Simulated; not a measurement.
Level of theory: DFT PBE, scalar-relativistic, plane waves, PAW, and for the lanthanide a 4f-in-core norm-conserving potential. Settings: cutoff 690 eV, Γ-centred meshes spaced at most about 0.3 Å⁻¹, and about 0.25 Å⁻¹ or finer for metals (2π included), Gaussian smearing. No spin polarisation.

All energies are static (0 K, no zero-point motion).

Compare these two cells of Ho2O, each relaxed at this level.

A.

```xyz
6
Lattice="-2.3592 2.3592 5.2605 2.3592 -2.3592 5.2605 2.3592 2.3592 -5.2605" Properties=species:S:1:pos:R:3 pbc="T T T"
Ho    2.3592    0.0000    0.1555
Ho    2.3592    0.0000    5.1050
Ho    0.0000    0.0000    2.7858
Ho    0.0000    0.0000    7.7352
O     2.3592    0.0000    2.6302
O     0.0000    0.0000    5.2605
```

B.

```xyz
6
Lattice="3.6386 0.0000 0.0000 -1.8193 3.1511 0.0000 0.0000 0.0000 12.1326" Properties=species:S:1:pos:R:3 pbc="T T T"
Ho    0.0000    0.0000    5.3900
Ho    0.0000    0.0000   11.4563
Ho    0.0000    2.1008    8.3409
Ho    1.8193    1.0504    2.2746
O     0.0000    0.0000    1.5594
O     0.0000    0.0000    7.6257
```

Problem. Which would you expect to be lower, and how large is the difference?

Solution. They are level within the accuracy (6 meV/atom apart, with B the lower in these runs). A has the anti-anatase type, space group I4_1/amd (No. 141), 19.5 Å³/atom and no gap on its mesh; B has space group P6_3mc (No. 186), 23.2 Å³/atom and a gap of 0.11 eV. Counting O atoms around Ho (those within 1.25 times the shortest such distance or 1.15 times the sum of covalent radii, 1.27 where that leaves under three; a slash parts the counts of unlike sites), A has Ho 3 and B has Ho 1/3. Both come from invented guesses. The lowest form computed isn't among them: it has space group P4_2/nmc (No. 137), 24.0 Å³/atom and lies 35 meV/atom below the best shown.

The k mesh leaves some 4 meV/atom of noise in the energy of each metallic cell. Kohn–Sham gaps at this level usually fall short of measured ones. Cells relaxed within their symmetry can be saddle points. Some types were kept out of the candidates beforehand, so the set may lack a known form.

The lanthanide is trivalent by construction, without f bands, f moments or other valences.
